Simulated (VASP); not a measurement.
# Rh (an interface model) in VASP: notebook

Runs on Rh (an interface model). Level: PBE. Tasks: relaxation of cell and atoms, single point.

Everything below comes from runs of VASP 6.6.1. Logs are shortened: lines on timing, memory, paths and dates and some standing lists are left out, and cuts for length are marked.

### Step 1. Starting point

The cell holds a interface, 5 atoms: a = 2.708 Å, b = 2.708 Å, c = 11.054 Å, α = 90.00°, β = 90.00°, γ = 120.00°.

The cell was built by a generator and needn't be a form met in nature.

### Step 2. Relaxation of cell and atoms, PBE

INCAR reads:

```
SYSTEM = Rh
ALGO     = Normal         ! electronic algorithm
EDIFF    = 1E-6           ! SCF threshold, eV
EDIFFG   = -0.01          ! ionic threshold
ENCUT    = 520            ! plane-wave cutoff, eV
GGA      = PE             ! functional
IBRION   = 2              ! ionic algorithm
ISIF     = 3              ! what is computed and relaxed
ISMEAR   = 1              ! smearing method
KPAR     = 2            
LASPH    = .TRUE.         ! aspherical terms in the spheres
LATTICE_CONSTRAINTS= .FALSE. .FALSE. .TRUE.
LCHARG   = .FALSE.        ! write CHGCAR
LREAL    = .FALSE.        ! projectors in reciprocal space
LWAVE    = .FALSE.        ! write WAVECAR
NELM     = 120            ! most SCF steps
NSW      = 90             ! ionic steps
PREC     = Accurate       ! precision mode
SIGMA    = 0.1            ! smearing width, eV
```

KPOINTS reads:

```
k-points
0
G
  20 20 7
  0 0 0
```

POSCAR reads:

```
Rh
1.0
    2.7076391100      0.0000000000      0.0000000000
   -1.3538195600      2.3448842800      0.0000000000
    0.0000000000      0.0000000000     11.0538863800
Rh
5
Direct
    0.0000000000      0.0000000000      0.0000000000
    0.3333330000      0.6666670000      0.2000000700
    0.6666670000      0.3333330000      0.4000001500
    0.0000000000      0.0000000000      0.6000002200
    0.3333330000      0.6666670000      0.8000002900
```

Potentials or basis: VASP PAW PBE potentials, release 64 (Rh_pv).

Started as:

```bash
> cat potpaw_PBE.64/Rh_pv/POTCAR > POTCAR
> mpirun -np 2 vasp_std > vasp.out
```

OUTCAR:

```text
SYSTEM = Rh
   EDIFF = 1E-6
   EDIFFG = -0.01
   ENCUT = 520
   GGA = PE
   IBRION = 2
   ISIF = 3
   ISMEAR = 1
   LASPH = .TRUE.
   LREAL = .FALSE.
   NELM = 120
   NSW = 90
   PREC = Accurate

 ion  position               nearest neighbor table
   1  0.000  0.000  0.000-   5 2.71   5 2.71   5 2.71   2 2.71   2 2.71   2 2.71
   2  0.333  0.667  0.200-   1 2.71   3 2.71   3 2.71   1 2.71   1 2.71   3 2.71
   3  0.667  0.333  0.400-   4 2.71   2 2.71   2 2.71   4 2.71   4 2.71   2 2.71
   4  0.000  0.000  0.600-   3 2.71   5 2.71   3 2.71   5 2.71   3 2.71   5 2.71
   5  0.333  0.667  0.800-   1 2.71   1 2.71   1 2.71   4 2.71   4 2.71   4 2.71

  LATTYP: Found a hexagonal cell.
 ALAT       =     2.7076391100
 C/A-ratio  =     4.0824814279

  Lattice vectors:

 A1 = (   2.7076391100,   0.0000000000,   0.0000000000)
 A2 = (  -1.3538195600,   2.3448842800,   0.0000000000)
 A3 = (   0.0000000000,   0.0000000000,  11.0538863800)

Analysis of symmetry for initial positions (statically):
=====================================================================
 Subroutine PRICEL returns:
 Original cell was already a primitive cell.

 Routine SETGRP: Setting up the symmetry group for a
 hexagonal supercell.

 Subroutine GETGRP returns: Found 12 space group operations
 (whereof  6 operations were pure point group operations)
 out of a pool of 24 trial point group operations.

The static configuration has the point symmetry C_3v.
 The point group associated with its full space group is D_3d.

Analysis of symmetry for dynamics (positions and initial velocities):
=====================================================================
 Subroutine PRICEL returns:
 Original cell was already a primitive cell.

 Routine SETGRP: Setting up the symmetry group for a
 hexagonal supercell.

 Subroutine GETGRP returns: Found 12 space group operations
 (whereof  6 operations were pure point group operations)
 out of a pool of 24 trial point group operations.

The dynamic configuration has the point symmetry C_3v.
 The point group associated with its full space group is D_3d.

 Subroutine INISYM returns: Found 12 space group operations
 (whereof  6 operations are pure point group operations),
 and found     1 'primitive' translations

----------------------------------------------------------------------------------------

                                     Primitive cell

  volume of cell :      70.1822

  direct lattice vectors                    reciprocal lattice vectors
     2.707639110  0.000000000  0.000000000     0.369325438  0.213230139  0.000000000
    -1.353819560  2.344884280  0.000000000     0.000000000  0.426460277  0.000000000
     0.000000000  0.000000000 11.053886380     0.000000000  0.000000000  0.090465920

  length of vectors
     2.707639110  2.707639135 11.053886380     0.426460281  0.426460277  0.090465920

  position of ions in fractional coordinates (direct lattice)
     0.000000000  0.000000000  0.000000000
     0.333333000  0.666667000  0.200000070
     0.666667000  0.333333000  0.400000150
     0.000000000  0.000000000  0.600000220
     0.333333000  0.666667000  0.800000290

  ion indices of the primitive-cell ions
   primitive index   ion index
                 1           1
                 2           2
                 3           3
                 4           4
                 5           5

----------------------------------------------------------------------------------------

 KPOINTS: k-points

Automatic generation of k-mesh.
 Grid dimensions read from file:
 generate k-points for:   20   20    7

 Generating k-lattice:

  Cartesian coordinates                     Fractional coordinates (reciprocal lattice)
     0.018466272  0.010661507  0.000000000     0.050000000 -0.000000000  0.000000000
     0.000000000  0.021323014  0.000000000     0.000000000  0.050000000  0.000000000
     0.000000000  0.000000000  0.012923703     0.000000000  0.000000000  0.142857143

  Length of vectors
     0.021323014  0.021323014  0.012923703

  Shift w.r.t. Gamma in fractional coordinates (k-lattice)
     0.000000000  0.000000000  0.000000000

 Subroutine IBZKPT returns following result:
 ===========================================

 Found    275 irreducible k-points:

 Following reciprocal coordinates:
            Coordinates               Weight
  0.000000  0.000000  0.000000      1.000000
  0.050000  0.000000  0.000000      6.000000
  0.100000  0.000000  0.000000      6.000000
  0.150000  0.000000  0.000000      6.000000
  0.200000  0.000000  0.000000      6.000000
  0.250000  0.000000  0.000000      6.000000
[... 16 lines left out ...]
  0.200000  0.100000  0.000000     12.000000
  0.250000  0.100000  0.000000     12.000000
 [... further k-points ...]
   k-points           NKPTS =    275   k-points in BZ     NKDIM =    275   number of bands    NBANDS=     45
   number of dos      NEDOS =    301   number of ions     NIONS =      5
   total plane-waves  NPLWV =  33600
   dimension x,y,z NGX =    20 NGY =   20 NGZ =   84
   dimension x,y,z NGXF=    40 NGYF=   40 NGZF=  168
   ions per type =               5
   NGX,Y,Z   is equivalent  to a cutoff of  12.28, 12.28, 12.63 a.u.
   NGXF,Y,Z  is equivalent  to a cutoff of  24.56, 24.56, 25.27 a.u.
 SYSTEM =  Rh
   PREC   = accura    normal or accurate (medium, high low for compatibility)
   ISTART =      0    job   : 0-new  1-cont  2-samecut
   ICHARG =      2    charge: 1-file 2-atom 10-const
   ISPIN  =      1    spin polarized calculation?
   LNONCOLLINEAR =      F non collinear calculations
   LSORBIT =      F    spin-orbit coupling
   LASPH  =      T    aspherical Exc in radial PAW
   ENCUT  =  520.0 eV  38.22 Ry    6.18 a.u.   5.03  5.03 20.55*2*pi/ulx,y,z
   NELM   =    120;   NELMIN=  2; NELMDL= -5     # of ELM steps
   EDIFF  = 0.1E-05   stopping-criterion for ELM
   LREAL  =      F    real-space projection
   EDIFFG = -.1E-01   stopping-criterion for IOM
   NSW    =     90    number of steps for IOM
   IBRION =      2    ionic relax: 0-MD 1-quasi-New 2-CG
   NFREE  =      1    steps in history (QN), initial steepest desc. (CG)
   ISIF   =      3    stress and relaxation
   ISYM   =      2    0-nonsym 1-usesym 2-fastsym
   POTIM  = 0.5000    time-step for ionic-motion
   TEBEG  =    0.0;   TEEND  =   0.0 temperature during run
   PSTRESS=    0.0 pullay stress
   NELECT =      75.0000    total number of electrons
   NUPDOWN=      -1.0000    fix difference up-down
   EMIN   =  10.00;   EMAX   =-10.00  energy-range for DOS
   EFERMI =   0.00;   METHOD = LEGACY
   ISMEAR =     1;   SIGMA  =   0.10  broadening in eV -4-tet -1-fermi 0-gaus
   EFERMI_NEDOS =   21; number of points for ismear=-14 and -15
   IALGO  =     38    algorithm
   IMIX   =      4    mixing-type and parameters
     AMIX     =   0.40;   BMIX     =  1.00
     AMIX_MAG =   1.60;   BMIX_MAG =  1.00
  volume/ion in A,a.u.               =      14.04        94.72
  Fermi-wavevector in a.u.,A,eV,Ry     =   1.673733  3.162897 38.115120  2.801382
  Thomas-Fermi vector in A             =   2.758652
   LORBIT       =      0    0 simple, 1 ext, 2 COOP (PROOUT), +10 PAW based schemes
   GGA     = PE    functional components
   LHFCALC =     F    Hartree Fock is set to
   AEXX    =    0.0000 exact exchange contribution
   IVDW    =     0    specifies the selected vdW correction
   LEPSILON=     F    determine dielectric tensor
   LRPA    =     F    only Hartree local field effects (RPA)
 conjugate gradient relaxation of ions
 non-spin polarized calculation
 Methfessel and Paxton  Order N= 1 SIGMA  =   0.10
  energy-cutoff  :      520.00
  volume of cell :       70.18
 maximum number of plane-waves:      1917
   NGX = 11   NGY = 11   NGZ = 41

--------------------------------------- Ionic step        1  -------------------------------------------

 number of electron      75.0000003 magnetization

 Free energy of the ion-electron system (eV)
  ---------------------------------------------------
  ext. energy  EPLUGINS =         0.00000000
  ---------------------------------------------------
  free energy    TOTEN  =       -36.21349057 eV

  energy without entropy =      -36.21417059  energy(sigma->0) =      -36.21371724

------------------------ aborting loop because EDIFF is reached ----------------------------------------

  FORCE on cell =-STRESS in cart. coord.  units (eV):
  Direction    XX          YY          ZZ          XY          YZ          ZX
  --------------------------------------------------------------------------------------
  -------------------------------------------------------------------------------------
  Total        0.3035450      0.3035450      0.0578443     -0.0000000      0.0000000      0.0000000
  in kB        6.9295733      6.9295735      1.3205172     -0.0000000      0.0000000      0.0000000
  external PRESSURE =       5.0598880 kB  Pullay stress =       0.0000000 kB
[... 180 lines left out ...]
  energy  without entropy=      -36.2150206829  energy(sigma->0) =      -36.21462047

--------------------------------------- Ionic step        6  -------------------------------------------

 number of electron      75.0000000 magnetization

 Free energy of the ion-electron system (eV)
  ---------------------------------------------------
  ext. energy  EPLUGINS =         0.00000000
  ---------------------------------------------------
  free energy    TOTEN  =       -36.21444398 eV

  energy without entropy =      -36.21504791  energy(sigma->0) =      -36.21464529

 E-fermi :  11.5439     XC(G=0): -13.8944

 val. band max:       11.5430087174   @ k =  -0.0500   0.4000   0.1429
 cond. band min:      11.5448113001   @ k =   0.3500   0.2000   0.4286
 fundamental gap:      0.0018025827
 Fermi energy:        11.5439230698

 k-point     1 :       0.0000    0.0000    0.0000
  band No.  band energies     occupation
      1     -35.4457      2.00000
      2     -35.4295      2.00000
      3     -35.0621      2.00000
      4     -35.0596      2.00000
      5     -34.9074      2.00000
      6     -34.9074      2.00000
[... 1141 lines left out ...]
     44      16.3769      0.00000
     45      16.6903      0.00000

 [... further k-points ...]

------------------------ aborting loop because EDIFF is reached ----------------------------------------

  FORCE on cell =-STRESS in cart. coord.  units (eV):
  Direction    XX          YY          ZZ          XY          YZ          ZX
  --------------------------------------------------------------------------------------
  -------------------------------------------------------------------------------------
  Total        0.2640971      0.2640971     -0.0084654     -0.0000000      0.0000000      0.0000000
  in kB        6.0259051      6.0259052     -0.1931556     -0.0000000      0.0000000      0.0000000
  external PRESSURE =       3.9528849 kB  Pullay stress =       0.0000000 kB
[... 20 lines left out ...]
  FREE ENERGIE OF THE ION-ELECTRON SYSTEM (eV)
  ---------------------------------------------------
  free  energy   TOTEN  =       -36.2144439841 eV

  energy  without entropy=      -36.2150479096  energy(sigma->0) =      -36.21464529

 reached required accuracy - stopping structural energy minimisation
```

Wall time 15 min (2 MPI ranks of Intel Xeon Platinum 8488C (Sapphire Rapids), shared host); peak memory 0.62 GiB.

What came out:

- Free energy: -36.2144 eV
- Relaxed volume: 14.04 Å³/atom
- Relaxed cell: a = 2.708 Å, b = 2.708 Å, c = 11.060 Å, α = 90.00°, β = 90.00°, γ = 120.00°
- Space group after relaxing (to 0.05 Å): P-3m1 (No. 164)
- Energy gained by relaxing: 0.2 meV/atom
- Ionic steps: 6
- Pressure after relaxing: 0.4 GPa
- Band gap on the k mesh: none (metal or under the smearing width)

Forces on the atoms (eV/Å):
```
Rh   0.000  0.000  0.003
Rh   0.000  0.000  0.000
Rh   0.000  0.000  0.000
Rh   0.000  0.000  0.000
Rh   0.000  0.000 -0.003
```

Step by step:
```
step  energy change (eV)  largest force (eV/Å)  pressure (GPa)  volume (Å³)
   1              0.0000                0.1143            0.51        70.18
   2             -0.0008                0.0310            0.37        70.22
   3             -0.0008                0.0355            0.34        70.23
   4             -0.0009                0.0127            0.49        70.19
   5             -0.0009                0.0118            0.47        70.19
   6             -0.0010                0.0026            0.40        70.22
```

Final structure:
```yaml
crystal:
  lattice:
    - [2.70764, 0.00000, 0.00000]
    - [-1.35382, 2.34488, 0.00000]
    - [0.00000, 0.00000, 11.05961]
  atoms:
    - { symbol: Rh, position: [0.00000, 0.00000, 0.00069] }
    - { symbol: Rh, position: [0.33333, 0.66667, 0.20036] }
    - { symbol: Rh, position: [0.66667, 0.33333, 0.40000] }
    - { symbol: Rh, position: [0.00000, 0.00000, 0.59964] }
    - { symbol: Rh, position: [0.33333, 0.66667, 0.79931] }
```

Levels at points of the mesh, in eV from the Fermi level:
```csv
k point,band 34,band 35,band 36,band 37,band 38,band 39,band 40,band 41
"(0.00, 0.00, 0.00)",-1.29,-1.29,-0.89,-0.89,-0.84,-0.84,-0.58,-0.55
"(0.50, 0.00, 0.00)",0.51,0.54,0.58,0.67,0.70,0.71,0.88,1.34
```

### Step 3. Single point, PBE

INCAR reads:

```
ALGO = Normal
EDIFF = 1E-6
ENCUT = 520
GGA = PE
ISIF = 2
ISMEAR = 1
KPAR = 2
LASPH = T
LCHARG = T
LREAL = F
LVHAR = T
LWAVE = F
NBANDS = 46
NELM = 80
PREC = Accurate
SIGMA = 0.1
```

KPOINTS reads:

```
k-points
0
Gamma
  20 20 7
```

POSCAR reads:

```
Rh                                      
1.0
    2.7076391100      0.0000000000      0.0000000000
   -1.3538195600      2.3448842800      0.0000000000
    0.0000000000      0.0000000000     11.0596074820
  Rh            
     5
Direct
     0.0000000000000000    0.0000000000000000    0.0006885372265269
     0.3333330000000032    0.6666669999999968    0.2003567114500455
     0.6666669999999968    0.3333330000000032    0.4000001499999968
     0.0000000000000000    0.0000000000000000    0.5996435785499544
     0.3333330000000032    0.6666669999999968    0.7993117527734730
```

Potentials or basis: VASP PAW PBE potentials, release 64 (Rh_pv).

Started as:

```bash
> cat potpaw_PBE.64/Rh_pv/POTCAR > POTCAR
> mpirun -np 2 vasp_std > vasp.out
```

It took 5.2 min on 2 MPI ranks of Intel Xeon Platinum 8488C (Sapphire Rapids), shared host; peak memory 0.61 GiB.

It converged, with:

| Property | Result |
| --- | --- |
| Free energy | -36.2145 eV |
| Pressure | 0.4 GPa |
| Band gap on the k mesh | none (metal or under the smearing width) |

Forces on the atoms (eV/Å):
```
Rh   0.000  0.000  0.003
Rh   0.000  0.000  0.000
Rh   0.000  0.000  0.000
Rh   0.000  0.000  0.000
Rh   0.000  0.000 -0.003
```

Stress tensor (GPa, compression positive):
```
 0.58  0.00  0.00
 0.00  0.58  0.00
 0.00  0.00 -0.04
```

Levels at points of the mesh, in eV from the Fermi level:
| k point | band 35 | band 36 | band 37 | band 38 | band 39 | band 40 |
| --- | --- | --- | --- | --- | --- | --- |
| (0.00, 0.00, 0.00) | -1.29 | -0.89 | -0.89 | -0.84 | -0.84 | -0.58 |
| (0.50, 0.00, 0.00) | 0.54 | 0.58 | 0.67 | 0.70 | 0.71 | 0.88 |
